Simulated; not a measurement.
What does the program print for the nuclei with this input?

The cell is a COD entry, ions relaxed with PBE at fixed cell.

```yaml
crystal:
  lattice:
    - [-4.3, 4.3, 4.3]
    - [4.3, -4.3, 4.3]
    - [4.3, 4.3, -4.3]
  atoms:
    - { symbol: Th, position: [0.25, 0.625, 0.375] }
    - { symbol: Th, position: [0.375, 0.25, 0.625] }
    - { symbol: Th, position: [0.75, 0.875, 0.125] }
    - { symbol: Th, position: [0.125, 0.75, 0.875] }
    - { symbol: Th, position: [0.625, 0.375, 0.25] }
    - { symbol: Th, position: [0.875, 0.125, 0.75] }
    - { symbol: P, position: [0.1585193235, 0.1585193235, 0.1585193235] }
    - { symbol: P, position: [0.8414806765, 0.5, 0.0] }
    - { symbol: P, position: [0.5, 0.0, 0.3414806765] }
    - { symbol: P, position: [0.0, 0.8414806765, 0.5] }
    - { symbol: P, position: [0.3414806765, 0.5, 0.0] }
    - { symbol: P, position: [0.6585193235, 0.6585193235, 0.6585193235] }
    - { symbol: P, position: [0.0, 0.3414806765, 0.5] }
    - { symbol: P, position: [0.5, 0.0, 0.8414806765] }
kpoints:
  mp_grid: { grid: [5, 5, 5] }
scf:
  occupations: { method: fermi_dirac, width: 0.02 }
hamiltonian:
  xc: r2scan
  pseudopotentials: { kind: paw }
output:
  forces: true
  stress: true
  populations: true
  efg: { contact_densities: true }
  write_density: true
  write_potential: true
  elf: true
  volumetric_format: npy
```

```sh
dft run input.yaml --threads 1 --pin off --max-ram 3072MiB --backend cpu --events-out ev --progress --plain --runs-dir out
```

Of the output, the block on the nuclei alone is shown; the set-up, the SCF iterations, energies, forces and stress are cut. One atom of each set with nearly equal values is shown.

```
--- PAW observables at the nuclei: V_zz in 10²¹ V/m², potentials from the cell's mean, atoms counted from 1 ---
  atom   1  Th V_zz =    +0.743018   η = 0.0000   by run symmetry: allowed
            electrostatic potential = -20417.655136 V   contact ρ = 31061878.119599 e/Å³
  atom   7  P  V_zz =    -0.544589   η = 0.0000   by run symmetry: allowed
            electrostatic potential = -1503.152524 V   contact ρ = 15994.550498 e/Å³
```

The run took 36 s of wall time (36 s of CPU time) and 1.5 GiB at its peak, on 1 thread of Intel Xeon 6975P-C (Granite Rapids) (x86_64; 48 cores open to the job, memory cap 3.0 GiB, no GPU), a shared host with a load of 0.4 a core.

Spin–orbit coupling is left out, which shifts gradients on Th by tens of per cent. With a gap of 0.5 eV on this mesh, small gradients can still move by 0.1 × 10²¹ V/m² or more as the k-mesh gets denser.
